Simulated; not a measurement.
Geometry optimisation: input, command and trajectory.

```yaml
crystal:
  lattice:
    - [4.5684425278, 0.0, 0.0]
    - [-2.2842212639, 3.9563872849, 0.0]
    - [0.0, 0.0, 4.8215170159]
  atoms:
    - { symbol: Rb, position: [0.0, 0.0, 0.0] }
    - { symbol: Zn, position: [0.0, 0.0, 0.5] }
    - { symbol: Zn, position: [0.3333333333, 0.6666666667, 0.0] }
    - { symbol: Zn, position: [0.6666666667, 0.3333333333, 0.0] }
basis:
  ecutwfc: 420
kpoints:
  mp_grid: { grid: [6, 6, 4] }
hamiltonian:
  xc: pbe
scf:
  occupations: { method: gaussian, width: 0.1 }
  lower_state_search: "off"
output:
  forces: true
  stress: true
  eigenvalues: true
relax:
  adjacent_minimum: "off"
  f_tol: 0.04
  max_steps: 70
  cell: { stress_tol: 0.4 }
```

```bash
dft run input.yaml --threads 1 --pin off --max-ram 2560MiB --backend cpu --events-out ev --progress --plain --runs-dir out
```

All numbers below come from DFT PBE, scalar-relativistic, plane waves, PAW.

Of 17 frames 10 are shown, positions in Å and forces in eV/Å; the SCF threshold varies from step to step. Steps run on the plane waves of an earlier cell, with a Pulay correction in the pressure. The basis is chosen afresh for the last frame, the zero of the energies, and at times for earlier ones too; energy and pressure step there, also at an unchanged geometry. Here that happened at steps 7 (-84 meV/atom, 3.9 GPa), 12 (-11 meV/atom, 0.5 GPa); the frames before carry an error of that size.

```xyz
4
Lattice="4.5684 0.0000 0.0000 -2.2842 3.9564 0.0000 0.0000 0.0000 4.8215" Properties=species:S:1:pos:R:3:forces:R:3 pbc="T T T" step=1 free_energy_over_end_meV_per_atom=1141.72 pressure_GPa=25.63
Rb    0.0000    0.0000    0.0000    0.0000    0.0000    0.0000
Zn    0.0000    0.0000    2.4108    0.0000    0.0000    0.0000
Zn    0.0000    2.6376    0.0000    0.0000    0.0000    0.0000
Zn    2.2842    1.3188    0.0000    0.0000    0.0000    0.0000
4
Lattice="4.9441 0.0000 0.0000 -2.4720 4.2817 0.0000 0.0000 0.0000 5.2915" Properties=species:S:1:pos:R:3:forces:R:3 pbc="T T T" step=3 free_energy_over_end_meV_per_atom=499.39 pressure_GPa=9.89
Rb    0.0000    0.0000    0.0000    0.0000    0.0000    0.0000
Zn    0.0000    0.0000    2.6457    0.0000    0.0000    0.0000
Zn    0.0000    2.8545    0.0000    0.0000    0.0000    0.0000
Zn    2.4720    1.4272    0.0000    0.0000    0.0000    0.0000
4
Lattice="5.2833 0.0000 0.0000 -2.6416 4.5754 0.0000 0.0000 0.0000 5.7659" Properties=species:S:1:pos:R:3:forces:R:3 pbc="T T T" step=5 free_energy_over_end_meV_per_atom=266.29 pressure_GPa=1.43
Rb    0.0000    0.0000    0.0000    0.0000    0.0000    0.0000
Zn    0.0000    0.0000    2.8830    0.0000    0.0000    0.0000
Zn    0.0000    3.0503    0.0000    0.0000    0.0000    0.0000
Zn    2.6416    1.5251    0.0000    0.0000    0.0000    0.0000
4
Lattice="5.3552 0.0000 0.0000 -2.6776 4.6378 0.0000 0.0000 0.0000 5.8481" Properties=species:S:1:pos:R:3:forces:R:3 pbc="T T T" step=6 free_energy_over_end_meV_per_atom=260.90 pressure_GPa=-0.24
Rb    0.0000    0.0000    0.0000    0.0000    0.0000    0.0000
Zn    0.0000    0.0000    2.9240    0.0000    0.0000    0.0000
Zn    0.0000    3.0919    0.0000    0.0000    0.0000    0.0000
Zn    2.6776    1.5459    0.0000    0.0000    0.0000    0.0000
4
Lattice="5.5128 0.0000 0.0000 -2.7564 4.7742 0.0000 0.0000 0.0000 6.0350" Properties=species:S:1:pos:R:3:forces:R:3 pbc="T T T" step=8 free_energy_over_end_meV_per_atom=112.57 pressure_GPa=2.48
Rb    0.0000    0.0000    0.0000    0.0000    0.0000    0.0000
Zn    0.0000    0.0000    3.0175    0.0000    0.0000    0.0000
Zn    0.0000    3.1828    0.0000    0.0000    0.0000    0.0000
Zn    2.7564    1.5914    0.0000    0.0000    0.0000    0.0000
4
Lattice="5.8229 0.0000 0.0000 -2.9114 5.0427 0.0000 0.0000 0.0000 6.5056" Properties=species:S:1:pos:R:3:forces:R:3 pbc="T T T" step=10 free_energy_over_end_meV_per_atom=34.72 pressure_GPa=0.73
Rb    0.0000    0.0000    0.0000    0.0000    0.0000    0.0000
Zn    0.0000    0.0000    3.2528    0.0000    0.0000    0.0000
Zn    0.0000    3.3618    0.0000    0.0000    0.0000    0.0000
Zn    2.9114    1.6809    0.0000    0.0000    0.0000    0.0000
4
Lattice="5.9419 0.0000 0.0000 -2.9709 5.1458 0.0000 0.0000 0.0000 6.7406" Properties=species:S:1:pos:R:3:forces:R:3 pbc="T T T" step=12 free_energy_over_end_meV_per_atom=14.46 pressure_GPa=0.46
Rb    0.0000    0.0000    0.0000    0.0000    0.0000    0.0000
Zn    0.0000    0.0000    3.3703    0.0000    0.0000    0.0000
Zn    0.0000    3.4305    0.0000    0.0000    0.0000    0.0000
Zn    2.9709    1.7153    0.0000    0.0000    0.0000    0.0000
4
Lattice="6.0150 0.0000 0.0000 -3.0075 5.2091 0.0000 0.0000 0.0000 6.9267" Properties=species:S:1:pos:R:3:forces:R:3 pbc="T T T" step=13 free_energy_over_end_meV_per_atom=7.25 pressure_GPa=0.28
Rb    0.0000    0.0000    0.0000    0.0000    0.0000    0.0000
Zn    0.0000    0.0000    3.4634    0.0000    0.0000    0.0000
Zn    0.0000    3.4728    0.0000    0.0000    0.0000    0.0000
Zn    3.0075    1.7364    0.0000    0.0000    0.0000    0.0000
4
Lattice="6.1535 0.0000 0.0000 -3.0767 5.3291 0.0000 0.0000 0.0000 7.3846" Properties=species:S:1:pos:R:3:forces:R:3 pbc="T T T" step=15 free_energy_over_end_meV_per_atom=1.19 pressure_GPa=0.00
Rb    0.0000    0.0000    0.0000    0.0000    0.0000    0.0000
Zn    0.0000    0.0000    3.6923    0.0000    0.0000    0.0000
Zn    0.0000    3.5527    0.0000    0.0000    0.0000    0.0000
Zn    3.0767    1.7764    0.0000    0.0000    0.0000    0.0000
4
Lattice="6.1540 0.0000 0.0000 -3.0770 5.3295 0.0000 0.0000 0.0000 7.4387" Properties=species:S:1:pos:R:3:forces:R:3 pbc="T T T" step=17 free_energy_over_end_meV_per_atom=0.00 pressure_GPa=-0.01
Rb    0.0000    0.0000    0.0000    0.0000    0.0000    0.0000
Zn    0.0000    0.0000    3.7194    0.0000    0.0000    0.0000
Zn    0.0000    3.5530    0.0000    0.0000    0.0000    0.0000
Zn    3.0770    1.7765    0.0000    0.0000    0.0000    0.0000
```

The start puts this composition into another compound's structure type, which needn't suit it. The cell swells from 21.8 to 61.0 Å³ an atom, so the end can be far from any stable crystal. At the end the space group is P6/mmm (tolerance 0.05 Å).

Time: 110 s on 1 thread of Arm Neoverse V1, on a shared host, peak memory 0.5 GiB.

The k mesh is coarse.